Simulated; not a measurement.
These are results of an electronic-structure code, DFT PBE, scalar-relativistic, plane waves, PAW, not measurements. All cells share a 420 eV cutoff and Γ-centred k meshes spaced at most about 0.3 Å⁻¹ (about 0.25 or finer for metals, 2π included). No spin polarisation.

Each guess is relaxed in cell and atoms at zero pressure, on a coarse mesh first where it starts far from rest and then on a converged one. The steps can't lower the symmetry of the start, but it can rise. Energies are static (0 K, no zero-point motion).

Two unrelaxed guesses for Mg₃CF₂:

Guess 1.

Space group P4/mmm (No. 123). a = 2.874 Å, b = 2.874 Å, c = 8.623 Å, α = 90.00°, β = 90.00°, γ = 90.00°
```
atom  site  symmetry       x       y       z
  Mg    2g       4mm  0.0000  0.0000  0.6667
  Mg    1a     4/mmm  0.0000  0.0000  0.0000
   C    1d     4/mmm  0.5000  0.5000  0.5000
   F    2h       4mm  0.5000  0.5000  0.8333
```

Guess 2.

Space group P-3m1 (No. 164). a = 4.874 Å, b = 4.874 Å, c = 5.052 Å, α = 90.00°, β = 90.00°, γ = 120.00°
```json
{"atom": "Mg", "site": "3e", "symmetry": ".2/m.", "x": "0.5000", "y": "0.5000", "z": "0.0000"}
{"atom": "C", "site": "1b", "symmetry": "-3m.", "x": "0.0000", "y": "0.0000", "z": "0.5000"}
{"atom": "F", "site": "2d", "symmetry": "3m.", "x": "0.3333", "y": "0.6667", "z": "0.1900"}
```

Question: Where do they end, and which end is lower?

Answer: Guess 1 ends lower, by 0.60 eV/atom. Guess 1: P4/mmm at 11.9 Å³/atom → P4/mmm at 14.0 Å³/atom; Guess 2: P-3m1 at 17.3 Å³/atom → P-3m1 at 16.4 Å³/atom. Counting C or F atoms around Mg (for each partner element, those within 1.25 times its shortest distance or 1.15 times the sum of covalent radii, where it is the nearest in units of that sum or under 1.3; the shortest distance is added where it exceeds 1.18 times the sum of covalent radii; a slash parts the counts of unlike sites), the end of guess 1 has Mg 8/8 from 3.5 Å and the end of guess 2 has Mg 2. End of guess 1. Conventional cell: a = 2.732 Å, c = 11.217 Å. Mg on a site of symmetry 4mm is surrounded by 4 F at 2.27 Å and 4 C at 2.45 Å; C has 8 Mg at 2.45 Å, 2 F at 2.69 Å and 4 C at 2.73 Å; around F lie 4 Mg at 2.27 Å, 1 C at 2.69 Å and 4 F at 2.73 Å; 1 more site not described. End of guess 2. Conventional cell: a = 5.920 Å, c = 3.244 Å. Mg is surrounded by 2 F at 1.99 Å, 2 F at 2.81 Å, 4 Mg at 2.96 Å, 2 Mg at 3.24 Å and 4 C at 3.38 Å; C is surrounded by 2 C at 3.24 Å, 12 Mg at 3.38 Å and 6 F at 3.47 Å (long against the sum of covalent radii); around F lie 3 Mg at 1.99 Å, 3 Mg at 2.81 Å, 2 F at 3.24 Å and 3 C at 3.47 Å.

Ends held by symmetry can be saddle points. No dispersion correction is applied, so the spacing and binding between layers, chains or molecules are poorly described (P4/mmm), and this can change margins and order among such cells. C stands nearly free of neighbours here, and without spin polarisation the energy of such atoms comes out too high.
